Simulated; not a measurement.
**K3As (BiF3 type): zone-centre phonons and dielectric response**

Perturbation theory with PBEsol in a plane-wave code on the PBEsol cell, ground state and force constants on a 4×4×4 mesh. (Calculated; spin-unpolarised; the phase may be known or hypothetical.)

Space group Fm-3m (No. 225), cubic; a = 8.025 Å in the conventional setting, 32.30 Å³ an atom. K has 4 K at 3.47 Å and 4 As at 3.47 Å; K has 8 K at 3.47 Å and 6 As at 4.01 Å; As has 14 K at 3.47–4.01 Å.

```cif
data_structure
_symmetry_space_group_name_H-M 'Fm-3m'
_symmetry_Int_Tables_number 225
_cell_length_a 8.0249
_cell_length_b 8.0249
_cell_length_c 8.0249
_cell_angle_alpha 90.000
_cell_angle_beta 90.000
_cell_angle_gamma 90.000
_cell_volume 516.79
loop_
_atom_site_label
_atom_site_type_symbol
_atom_site_symmetry_multiplicity
_atom_site_Wyckoff_symbol
_atom_site_fract_x
_atom_site_fract_y
_atom_site_fract_z
_atom_site_occupancy
K1 K 8 c 0.25000 0.75000 0.75000 1
K2 K 4 b 0.50000 0.00000 0.00000 1
As1 As 4 a 0.00000 0.00000 0.00000 1
```

Optical modes without the longitudinal term:

| ω (cm⁻¹) | degeneracy | IR intensity, summed over the level ((D/Å)²/amu) |
| --- | --- | --- |
| 64 | 3 | 9.81 |
| 123 | 3 | 0.00 |
| 123 | 3 | 2.08 |

All optical modes at Γ are real, from 64 to 123 cm⁻¹ without the longitudinal term; this says nothing of other wave vectors. With the long-range field the highest mode reaches 136 cm⁻¹. By the program's warning the force constants, and with them frequencies and ε⁰, aren't converged on this mesh. Of the real levels 2 are infrared active, the strongest at 64 cm⁻¹.

ε∞: 7.15 in all directions. With the ions relaxed, ε⁰ is 20.9 in all directions. Born charges, averaged over directions: K +0.78 to +1.22, As -2.78 e.

For comparison, on the r2SCAN cell the mean ε∞ is 5.74 with r2SCAN (ground state on 4×4×4; least gap 1.19 eV in its run on 6×6×6 and the special points), 7.07 with PBE (ground state on 4×4×4; least gap 0.67 eV in its run on 6×6×6 and the special points).

Spin-orbit coupling is left out.

Timing: 8 timed runs behind this took 4 s to 2.1 min of wall time each (median 13 s), on 2 threads of Arm Neoverse V1. For example: PBE band structure (4 atoms), 4 s; r2SCAN single point (4 atoms), 5.7 s; PBEsol relaxation (4 atoms), 6.5 s; PBE relaxation (4 atoms), 9.7 s; r2SCAN relaxation (4 atoms), 16 s; PBEsol phonon run, 60 s. Launch command: `dft run input.yaml --threads 2 --pin off --max-ram 2211MiB --backend cpu --events-out ev --progress --plain --runs-dir out`. This isn't a like-for-like benchmark. The hosts were shared with other jobs. The program was a development build.
